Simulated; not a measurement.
The elements of this relaxed trial crystal are hidden behind letters.

```
lattice vectors (Å)
   4.2728    0.0000    0.0000
  -2.1364    3.7004    0.0000
   0.0000    0.0000   10.4922
fractional positions
X 0.0000 0.0000 0.0053
X 0.3333 0.6667 0.6603
Z 0.6667 0.3333 0.3327
Q 0.0000 0.0000 0.7512
Q 0.3333 0.6667 0.4049
Q 0.6667 0.3333 0.0956
```

The calculation used DFT PBE, scalar-relativistic, plane waves, PAW. Settings of the last relaxation (6-atom cell): 420 eV, 12×12×4 k points, Gaussian smearing of 0.10 eV, no spin polarisation.

```
Space group                                : P3m1 (No. 156)
Conventional cell                          : a = 4.273 Å, c = 10.492 Å
Volume per atom                            : 27.65 Å³
Density                                    : 5.25 g/cm³
Formation energy                           : −0.26 eV/atom
Gap on the 12×12×4 mesh of the 6-atom cell : 0 eV (the bands meet within 0.015 eV)
```

Energies are uncorrected and count from the elements' standard states at the same level.

Q: X is a p-block element of period 5, Z is a p-block element of period 4 and Q is a p-block element of period 4. Which elements are they?

A: X = In, Z = Ga, Q = As, so the formula is In2GaAs3. Density times volume gives a mean mass of 5.25 × 27.65/1.6605 = 87.4 u per atom, and this set has 87.4 u. In on its first site is surrounded by 4 As at 2.64–2.67 Å; Ga is surrounded by 4 As at 2.49–2.58 Å; around As on its first site lie 4 In at 2.64–2.67 Å; 3 more sites not described. Other sets within the hints have nearly the same mass, so mass alone doesn't settle it; this one was computed.

The zero gap may come from the functional, which often closes small gaps. A structure relaxed within its symmetry needn't be a true minimum.

Wall time of the runs with 6 atoms in the input, where recorded: PBE single point, 11 s; PBE cell relaxation (2 runs), 96 s to 6.7 min each. They ran on one thread of AMD EPYC (Zen 3). Launch command: `dft run input.yaml --threads 1 --pin off --max-ram 2560MiB --backend cpu --events-out ev --progress --plain --runs-dir out`. Each time covers all that its run computed. The hosts were shared with other jobs. The program was a development build.
